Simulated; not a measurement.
## Ag vacancy in YbAg, calculated

Level of theory: PBEsol, no spin polarisation, scalar-relativistic; plane waves to 420 eV (PAW set soft_2), k-mesh 3×3×3.

The relaxed host crystal (no gap at this level of theory):

```yaml
crystal:
  lattice:
    - [7.28430, 0.00000, 0.00000]
    - [0.00000, 4.57565, 0.00000]
    - [0.00000, 0.00000, 5.83558]
  atoms:
    - { symbol: Yb, position: [0.82163, 0.25000, 0.13643] }
    - { symbol: Yb, position: [0.32163, 0.25000, 0.36357] }
    - { symbol: Yb, position: [0.17837, 0.75000, 0.86357] }
    - { symbol: Yb, position: [0.67837, 0.75000, 0.63643] }
    - { symbol: Ag, position: [0.96187, 0.25000, 0.63724] }
    - { symbol: Ag, position: [0.46187, 0.25000, 0.86276] }
    - { symbol: Ag, position: [0.03813, 0.75000, 0.36276] }
    - { symbol: Ag, position: [0.53813, 0.75000, 0.13724] }
```

Supercell of 32 atoms, rows of the matrix [[1,0,-1],[-1,0,-1],[0,2,1]] times the cell vectors; Ag vacancy at (0.962, 0.250, 0.637) in fractions of the cell above. Atoms are relaxed at the host's cell, from a start shaken by 0.03 Å near the defect.

Distances from the empty Ag site (Å), by shell of the perfect crystal:

```
shell      perfect crystal    relaxed, charge 0
 2 Ag                 2.85                 2.85
 7 Yb  3.08 (3.07 to 3.10)  3.07 (3.03 to 3.14)
 2 Ag                 3.87                 3.88
```

| charge | gap of the cell on the mesh (eV) |
| --- | --- |
| 0 | 0.00 |

Formation energy of the neutral defect: 1.02 eV, taking atoms from and to the elements' standard states (no corrections for gases), so it belongs to those chemical potentials alone.

Caveats: 4f shell without a U, which puts 4f levels too near the Fermi level; small supercell, so energies and levels can be off by tenths of an eV; one random start near the defect, so other minima are possible; the structure is a trial one, which the measured volume doesn't suit well.

Wall time of the runs, where recorded: PBEsol single point (32 atoms), 21 s; PBEsol cell relaxation (2 runs, 8 atoms), 33 to 37 s each; PBEsol relaxation (31 atoms), 4.1 min. They ran on 8 threads of Intel Xeon 6975P-C (Granite Rapids). Launch command: `dft run input.yaml --threads 8 --pin off --max-ram 14336MiB --backend cpu --events-out ev --progress --plain --runs-dir out`. Each time covers all that its run computed. The machines were shared, so the times are rough. The program was a development build.
